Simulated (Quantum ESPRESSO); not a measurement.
Runs of Quantum ESPRESSO 7.5 on CuO. It takes space group P-6m2 (No. 187, hexagonal). The conventional cell has a = 2.836 Å, b = 2.836 Å, c = 2.768 Å, α = 90.00°, β = 90.00°, γ = 120.00°. Cu (site symmetry -6m2) has 6 O at 2.14 Å as nearest neighbours. O (site symmetry -6m2) has 6 Cu at 2.14 Å as nearest neighbours. Measurements of this composition are mostly on another form, of space group No. 15.

```csv
task,level,U,hubbard projectors,form of the LDA correlation,mixing beta,dos occupations,gap on the mesh (eV),pressure (GPa)
projected density of states,LDA+U,Cu d U = 8 eV,ortho-atomic,PZ81,0.3,tetrahedra_opt,none,-8.9
projected density of states,LDA+U,Cu d U = 6 eV,ortho-atomic,PZ81,0.3,tetrahedra_opt,none,-11.2
projected density of states,LDA+U,Cu d U = 2 eV,ortho-atomic,PZ81,0.3,tetrahedra_opt,none,-15.0
projected density of states,LDA,-,ortho-atomic,PZ81,0.5,tetrahedra_opt,none,-16.5
projected density of states,LDA+U,Cu d U = 3 eV,ortho-atomic,PZ81,0.3,tetrahedra_opt,none,(a)
single point,PBE,-,-,-,0.5,-,none,(b)
projected density of states,LDA+U,Cu d U = 1 eV,ortho-atomic,PZ81,0.3,tetrahedra_opt,none,-15.8
```

Alike in all rows: potentials or basis SSSP 1.3 efficiency PBE; no spin polarisation; cell as given; k mesh 11 × 11 × 10; cutoff (eV) 748; smearing fermi-dirac 0.05 eV.

Estimate the missing entries.

(a) -14.1; (b) -1.0.

Caveats: an odd number of electrons without spin polarisation forces a metal; a magnetic or distorted state may lie lower; the run has no spin polarisation; the potentials were made for another functional, which shifts forces and pressure (some runs); U without spin polarisation on a metal has little footing (some runs); semilocal functionals often make such compounds metallic where correlation or magnetic order opens a gap, which also shifts bond lengths (some runs).

A k mesh can miss the band edges.

A gap of «none» marks a metal or a gap under the smearing width.

Not every run made on this cell is shown here.

Cost: 7 timed runs behind this (inputs of 2 atoms) took 27 to 65 s of wall time each (median 63 s), on one thread of Intel Xeon Platinum 8259CL (Skylake/Cascade Lake) or Intel Xeon at 2.7 GHz. Among them: PBE single point, 27 s. The hosts were shared, so the times are rough.
